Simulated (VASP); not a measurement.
AgI:

```
CELL_PARAMETERS angstrom
0.00000 2.96850 2.96850
2.96850 0.00000 2.96850
2.96850 2.96850 0.00000
ATOMIC_POSITIONS crystal
Ag 0.00000 0.00000 0.00000
I 0.50000 0.50000 0.50000
```

The cell was built by a generator and needn't be a form met in nature.

```yaml
Program: VASP 6.6.1
Task: relaxation of cell and atoms
Functional: PBE
Potentials_or_basis: VASP PAW PBE potentials, release 64 (Ag, I)
Cutoff: 600 eV
k_mesh: 6 × 6 × 6
Occupations: fermi-dirac, width 0.02 eV
Spin: no spin polarisation
```

At the start: pressure 5.1 GPa; volume 26.16 Å³/atom.

Problem. Where does the relaxation end?

Solution. Over 17 steps the energy falls by 42.5 meV/atom and the volume is 29.18 Å³/atom (+11.6 %); space group Fm-3m (No. 225, to 0.05 Å).

The path:
| step | energy change (eV) | largest force (eV/Å) | pressure (GPa) | volume (Å³) |
| --- | --- | --- | --- | --- |
| 1 | 0.0000 | 0.0000 | 5.10 | 52.32 |
| 2 | -0.0845 | 0.0000 | -0.32 | 58.88 |
| 3 | -0.0850 | 0.0000 | -0.04 | 58.30 |
| 4 | -0.0850 | 0.0000 | 0.08 | 58.18 |
| 5 | -0.0850 | 0.0000 | 0.10 | 58.18 |
| 6 | -0.0850 | 0.0000 | 0.09 | 58.19 |
| 7 | -0.0850 | 0.0000 | 0.08 | 58.19 |
| 8 | -0.0850 | 0.0000 | 0.09 | 58.19 |
| 9 | -0.0850 | 0.0000 | 0.09 | 58.19 |
| 10 | -0.0850 | 0.0000 | 0.09 | 58.19 |
| 11 | -0.0850 | 0.0000 | 0.09 | 58.19 |
| 12 | -0.0850 | 0.0000 | 0.09 | 58.19 |
| 13 | -0.0850 | 0.0000 | 0.08 | 58.20 |
| 14 | -0.0850 | 0.0000 | 0.08 | 58.21 |
| 15 | -0.0850 | 0.0000 | 0.07 | 58.23 |
| 16 | -0.0850 | 0.0000 | 0.04 | 58.28 |
| 17 | -0.0850 | 0.0000 | -0.01 | 58.36 |

Final structure:
```
Ag I
1.0
     0.00000    3.07874    3.07874
     3.07874    0.00000    3.07874
     3.07874    3.07874    0.00000
Ag I
1 1
Direct
  0.00000 0.00000 0.00000
  0.50000 0.50000 0.50000
```

The PBE cell relaxation behind this (2 atoms in its input) needed 65 s of wall time on one MPI rank of Intel Xeon Platinum 8488C (Sapphire Rapids). Launch command: `mpirun -np 1 vasp_std > vasp.out`. The host was shared, so the time is rough.
